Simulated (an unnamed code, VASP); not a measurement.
**One calculation of TiO, two programs**

```
Ti O
1.0
     3.00943    0.00000    0.00000
    -1.50472    2.60625    0.00000
     0.00000    0.00000    5.87412
Ti O
2 2
Direct
  0.00000 0.00000 0.00000
  0.00000 0.00000 0.50000
  0.66667 0.33333 0.25000
  0.66667 0.33333 0.75000
```

The cell comes from a database or a generator and needn't be the stable form of this composition.

Alike in both runs: task single point; functional PBEsol; k mesh 7 × 7 × 3; occupations gaussian, width 0.05 eV; collinear spin, antiferromagnetic start.

|  | VASP | unnamed code |
| --- | --- | --- |
| version | VASP 6.6.1 | unnamed code |
| potentials or method | VASP PAW PBE potentials, release 64 (Ti_sv, O) | unnamed-code PAW |
| plane-wave cutoff (eV) | 520 | 420 |
| valence electrons in the cell | 36 | 36 |

|  | VASP | unnamed code | unnamed code less VASP |
| --- | --- | --- | --- |
| gap on the k mesh at the Fermi level (eV) | none | none | - |
| net moment per atom (μB) | 0.00 | 0.00 | 0.000 |

A gap of «none» marks a metal or a gap that the smearing closes.

Caveats: semilocal functionals often make such compounds metallic where correlation or magnetic order opens a gap, which also shifts bond lengths; the starting moments weren't kept (unnamed code).

Cost of the runs:

|  | VASP | unnamed code |
| --- | --- | --- |
| wall time | not given | 4.4 s |
| run on | 1 core | 2 threads |
| processor | Intel Xeon 6975P-C (Granite Rapids) | Arm Neoverse V1 |
| launch command | `mpirun -np 1 vasp_std > vasp.out` | `dft run input.yaml --threads 2 --pin off --max-ram 5632MiB --backend cpu --events-out ev --progress --plain --runs-dir out` |

Each time is that of a single run on a host shared with other jobs, which can slow it. A time includes anything else that the run computed. The unnamed code was a development build. These times show the scale of the cost.
